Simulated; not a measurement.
## Energy ranking of Sn₄P structures

The calculation used an electronic-structure code, DFT PBE, scalar-relativistic, plane waves, PAW. Settings: cutoff 420 eV, Γ-centred meshes spaced at most about 0.3 Å⁻¹, and about 0.25 Å⁻¹ or finer for metals (2π included), Gaussian smearing. No spin polarisation.

Energies over the elements count from the elements' standard structures at the same level, with no fitted energy shifts. The references include grey tin and black phosphorus.

All energies are static (0 K, no zero-point motion). Only the structures computed here compete, so a lower one can exist. For metals, differences of a few meV/atom aren't resolved. The reference form of P is held partly by dispersion forces, which this level lacks.

Invented guesses were relaxed alike, and ends that match in structure were merged. ΔE counts from the first row. Coordination counts Sn atoms around P (those within 1.25 times the shortest such distance or 1.15 times the sum of covalent radii; the shortest distance is added where it is long for a bond). The ends were matched against large subsets of the Crystallography Open Database and the Materials Project, so a missing match doesn't prove that a structure is unreported.

```tsv
#	reached from	type and space group	atoms	Å³/atom	coordination	ΔE (meV/atom)	gap on mesh (eV)	in databases
1	a cell proposed by chemical analogy	P-3m1 (No. 164)	5	26.9	P 6	0	0.00	no match
2	a cell proposed by chemical analogy	P-3m1 (No. 164)	10	28.0	P 3	12	0.00	no match
3	a cell proposed by chemical analogy	I4/m (No. 87)	5	25.6	P 8 from 2.9 Å	57	0.00	no match
4	NbF4 type (I4/mmm)	I4/mmm (No. 139)	5	26.9	P 6	79	0.00	no match
5	random cell	I422 (No. 97)	5	26.7	P 8 from 2.9 Å	86	0.00	no match
6	random cell	I4/mmm (No. 139)	5	28.0	P 8 from 2.9 Å	147	0.00	no match
```

The lowest: Space group P-3m1 (No. 164), trigonal, a = 4.082 Å, c = 9.337 Å. Around Sn on its first site lie 3 P at 2.82 Å and 3 Sn at 3.22 Å; around Sn on its second site lie 3 Sn at 2.99 Å and 3 Sn at 3.22 Å; P is surrounded by 6 Sn at 2.82 Å. Its energy over the elements is +0.05 eV/atom. It can't be a ground state, since the elements alone are lower. An observed structure of this formula, if there is one, may be missing.

```
Sn P
1.0
     4.08215    0.00000    0.00000
    -2.04107    3.53524    0.00000
     0.00000    0.00000    9.33693
Sn P
4 1
Direct
  0.66667 0.33333 0.83390
  0.33333 0.66667 0.16610
  0.66667 0.33333 0.40187
  0.33333 0.66667 0.59813
  0.00000 0.00000 0.00000
```

The second: Space group P-3m1 (No. 164), trigonal, a = 4.203 Å, c = 18.275 Å. Sn on its first site has 3 P at 2.73 Å and 3 Sn at 3.24 Å; around Sn on its second site lie 3 Sn at 3.03 Å and 3 Sn at 3.24 Å; Sn on its third site is surrounded by 6 Sn at 3.03–3.05 Å; P is surrounded by 1 P at 2.18 Å and 3 Sn at 2.73 Å; 1 more site not described. Counting Sn atoms around P, the first has P 6 and the second has P 3. The second holds P–P pairs (shortest 2.18 Å); in the first the shortest P–P distance is 4.08 Å. Cells relaxed within their symmetry can be saddle points. Some structure types and database cells were kept out of the candidates from the start, so a known form may be missing.
